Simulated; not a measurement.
# A sheet of InAs under strain

A free-standing layer, 2 atoms in a cell of 4.335 × 4.335 Å at 120° (honeycomb type), 0.67 Å between its outer nuclei, built from a prototype, its stability not tested in these runs. The program: PBE+D3(BJ), PAW, 420 eV, 12×12×1 mesh. It is strained by x per cent equally along both axes, atoms relaxed; y is the tensile stress along x per length. The small cell can't ripple, as a free sheet would under compression.

```
x (%) y (N/m)
 -4.0    -2.40
 -2.0    -1.15
  0.0    -0.01
  2.0     0.97
  4.0     1.80
  7.0        ?
```

Problem. Fit y = c1 x + c2 x² to the other rows, give the stiffness, and predict the missing row.

Solution. Least squares on the rows shown. y = 0.5260 x − 0.01897 x². The stiffness C11 + C12 is 100 c1 = 53 N/m, and the parabola would peak at x = 14 %, far outside the rows, so that is no strength. At x = 7.0 the fit asked for gives 2.75 N/m. The run gave 2.65 N/m, so the fit is 0.10 N/m too high, 2 % of the span of the series, against an rms of 0.01 N/m on the fitted rows. The row lies outside the fitted range. With a term in x³ added, a fit to the same known rows predicts 2.65 N/m, so most of the miss is curvature that the known rows already hold. The records add, with no proof that it causes the miss: the gap is closed there and open in the run one row up.

Where the gap has closed, the smearing of 0.02 eV or less is narrow for a metal on this mesh.

Wall time of the runs with 2 atoms in the input, where recorded: PBE+D3(BJ) relaxation (5 runs), 60 s to 1.7 min each on one thread of Arm Neoverse V2; PBE+D3(BJ) cell relaxation, 2.1 min on one thread of Arm Neoverse V1. This isn't a like-for-like benchmark. The hosts were shared with other jobs. The program was a development build.
